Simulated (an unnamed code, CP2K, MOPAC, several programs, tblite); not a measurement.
Energy against volume for an ordered 4-atom cell of Sr2SO on the rocksalt lattice (R-3m), at fixed shape and fractional coordinates, computed by several methods (PBE and r2SCAN, where shown, with plane waves in the unnamed code); the cell shown is that of r2SCAN. With free coordinates or axes held, a curve is too stiff, and on another method's shape its minimum isn't the method's own volume. The symmetry is R-3m (No. 166, trigonal); conventional cell a = 3.942 Å, c = 19.569 Å, 21.95 Å³ an atom. O has 6 Sr at 2.68 Å; S has 6 Sr at 2.93 Å; Sr has 3 O at 2.68 Å and 3 S at 2.93 Å. These are computed values for a spin-unpolarised cell that may be hypothetical; none is a measurement. Energies count from each curve's lowest point; fits are third-order Birch-Murnaghan.

```cif
data_structure
_symmetry_space_group_name_H-M 'P 1'
_symmetry_Int_Tables_number 1
_cell_length_a 6.9089
_cell_length_b 6.9089
_cell_length_c 6.9089
_cell_angle_alpha 33.155
_cell_angle_beta 33.155
_cell_angle_gamma 33.155
_cell_volume 87.80
loop_
_atom_site_label
_atom_site_type_symbol
_atom_site_fract_x
_atom_site_fract_y
_atom_site_fract_z
_atom_site_occupancy
O1 O 0.00000 0.00000 0.00000 1
S1 S 0.50000 0.50000 0.50000 1
Sr1 Sr 0.26082 0.26082 0.26082 1
Sr2 Sr 0.73918 0.73918 0.73918 1
```

GFN2-xTB (tblite), on the shape of the cell shown, as a cluster of 108 atoms at the zone centre:
```csv
V (Å³/atom),E (meV/atom)
19.317,0.00
20.634,8.73
21.951,34.41
23.268,70.65
24.585,113.78
```
This method gives a far smaller gap than DFT in a full basis, or none.
The lowest point is an end point, so the minimum isn't bracketed.

light PBE (260 eV, its own mesh), on the shape of the cell shown:
```csv
V (Å³/atom),E (meV/atom)
20.195,42.92
21.073,9.75
21.951,0.00
22.829,5.66
23.707,17.48
24.585,40.07
```
The points scatter about a smooth fit, as a low cutoff and a light mesh can make them, so no fit is quoted.

PBE/SZV (CP2K), on the shape of the cell shown:

| V (Å³/atom) | E (meV/atom) |
| --- | --- |
| 19.317 | 494.42 |
| 20.634 | 292.55 |
| 21.951 | 153.43 |
| 23.268 | 59.33 |
| 24.585 | 0.00 |

This method gives a far smaller gap than DFT in a full basis, or none.
The lowest point is an end point, so the minimum isn't bracketed.

PM7 (MOPAC), on the shape of the cell shown, as a cluster of 108 atoms at the zone centre:
```tsv
V (Å³/atom)	E (meV/atom)
19.317	0.00
20.634	21.70
21.951	78.82
23.268	173.76
24.585	287.93
```
The lowest point is an end point, so the minimum isn't bracketed.

PBE/DZVP (CP2K), on the shape of the cell shown:

| V (Å³/atom) | E (meV/atom) |
| --- | --- |
| 19.317 | 108.42 |
| 20.634 | 30.78 |
| 21.951 | 0.00 |
| 23.268 | 3.51 |
| 24.585 | 32.27 |

V₀ = 22.44 Å³ an atom and B₀ = 63 GPa.

Spin-orbit coupling is left out.

Wall-clock times: PBE single point in the unnamed code (6 runs, 4 atoms), 0.59 to 0.78 s each on 2 threads. They ran on Arm Neoverse V1. Each time covers all that its run computed. The hosts were shared, so the times are rough. The unnamed code was a development build.
